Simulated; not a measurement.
The calculation used DFT PBE, scalar-relativistic, plane waves, PAW. All cells share a 420 eV cutoff and Γ-centred k meshes spaced at most about 0.3 Å⁻¹ (about 0.25 or finer for metals, 2π included). No spin polarisation.

Each guess is relaxed in cell and atoms at zero pressure, on a coarse mesh first where it starts far from rest and then on a converged one. The steps can't lower the symmetry of the start, but it can rise. Energies are static (0 K, no zero-point motion).

Two unrelaxed guesses for Cd3F:

Guess 1.

Space group Pm-3m (No. 221). a = 4.525 Å, b = 4.525 Å, c = 4.525 Å, α = 90.00°, β = 90.00°, γ = 90.00°
```csv
atom,site,symmetry,x,y,z
Cd,3c,4/mm.m,0.0000,0.5000,0.5000
F,1a,m-3m,0.0000,0.0000,0.0000
```

Guess 2.

Space group Pm-3n (No. 223). a = 5.308 Å, b = 5.308 Å, c = 5.308 Å, α = 90.00°, β = 90.00°, γ = 90.00°
| atom | site | symmetry | x | y | z |
| --- | --- | --- | --- | --- | --- |
| Cd | 6c | -4m.2 | 0.2500 | 0.0000 | 0.5000 |
| F | 2a | m-3. | 0.0000 | 0.0000 | 0.0000 |

Task: Do they relax into the same structure? If not, which is lower?

Result: No. Guess 2 ends lower, by 13 meV/atom. Guess 1: Pm-3m at 23.2 Å³/atom → Pm-3m at 20.8 Å³/atom; Guess 2: Pm-3n at 18.7 Å³/atom → Pm-3n at 20.7 Å³/atom. Counting Cd atoms around F (those within 1.25 times the shortest such distance or 1.15 times the sum of covalent radii, 1.27 where that leaves under three; the shortest distance is added where it exceeds 1.18 times the sum of covalent radii), the end of guess 1 and the end of guess 2 both have F 12 from 3.1 Å. End of guess 1. Conventional cell: a = 4.367 Å. Cd is surrounded by 4 F at 3.09 Å and 8 Cd at 3.09 Å; around F lie 12 Cd at 3.09 Å (long against the sum of covalent radii). End of guess 2. Conventional cell: a = 5.492 Å. Cd is surrounded by 2 Cd at 2.75 Å, 4 F at 3.07 Å and 8 Cd at 3.36 Å; F has 12 Cd at 3.07 Å (long against the sum of covalent radii).

Ends held by symmetry can be saddle points. Neither end is the lowest form computed: that has space group R-3c (No. 167) and lies 105 meV/atom below the better end. For metals, differences of a few meV/atom aren't resolved. In Pm-3m an odd number of electrons in the primitive cell allows no gap without spin; a larger cell or a magnetic state could open one. Some structure types and database cells were kept out of the candidates from the start, so a known form may be missing.
